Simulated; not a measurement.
Computed with DFT PBE, scalar-relativistic, plane waves, PAW. Cutoff 420 eV, Γ-centred meshes of about 0.25 Å⁻¹ or finer for metals and 0.3 Å⁻¹ for insulators (2π included), Gaussian smearing. No spin polarisation.

Temperature and zero-point effects are left out.

Compare these two cells of TlHg₃S₂, each relaxed at this level.

A. Space group P-3m1 (No. 164), trigonal, a = 4.148 Å, c = 10.467 Å. Around Tl lie 6 S at 3.20 Å, 6 Hg at 4.08 Å and 6 Tl at 4.15 Å; around Hg on a site of symmetry 3m lie 3 S at 2.67 Å and 3 Hg at 3.07 Å; Hg on a site of symmetry -3m is surrounded by 6 Hg at 3.07 Å; around S lie 3 Hg at 2.67 Å and 3 Tl at 3.20 Å.

B. Space group Pmm2 (No. 25), orthorhombic, a = 3.891 Å, b = 6.570 Å, c = 6.607 Å. Around Tl lie 2 S at 2.76 Å and 1 Hg at 2.88 Å; around Hg on its first site lie 2 S at 2.70 Å and 1 Hg at 2.75 Å; around Hg on its second site lie 1 Hg at 2.75 Å and 2 S at 2.78 Å; Hg on its third site is surrounded by 2 S at 2.62 Å, 1 Tl at 2.88 Å and 2 Hg at 3.32 Å; S on its first site is surrounded by 2 Hg at 2.62 Å and 2 Tl at 2.76 Å; 1 more site not described.

**Question.** Which would you expect to be lower, and how large is the difference?

**Answer.** A is lower, by 93 meV/atom. A has space group P-3m1 (No. 164), 26.0 Å³/atom and no gap on its mesh; B has space group Pmm2 (No. 25), 28.1 Å³/atom and no gap. Counting S atoms around Hg and Tl (those within 1.25 times the shortest such distance or 1.15 times the sum of covalent radii, 1.27 where that leaves under three; the shortest distance is added where it exceeds 1.18 times the sum of covalent radii; a slash parts the counts of unlike sites), A has Tl 6 from 3.2 Å, Hg 3/6 from 3.9 Å and B has Tl 2, Hg 2. The denser one is the lower, and pressure would at first widen the difference. Both come from trial cells of a structure search.

Spin–orbit coupling, which can matter for Hg and Tl, is left out. In P-3m1, Pmm2 an odd number of electrons in the primitive cell allows no gap without spin; a larger cell or a magnetic state could open one. Cells relaxed within their symmetry can be saddle points.

Wall times, where recorded: PBE cell relaxation (2 runs, 6 atoms), 94 s to 6.2 min each on one thread; PBE phonon run, 14 min on 3 threads. They ran on Arm Neoverse V2. Launch command of the longest: `dft run input.yaml --threads 3 --pin off --max-ram 7680MiB --backend cpu --events-out ev --progress --plain --runs-dir out`. The times give a sense of scale, and aren't a controlled comparison. The hosts were shared, so the times are rough. The program was a development build.
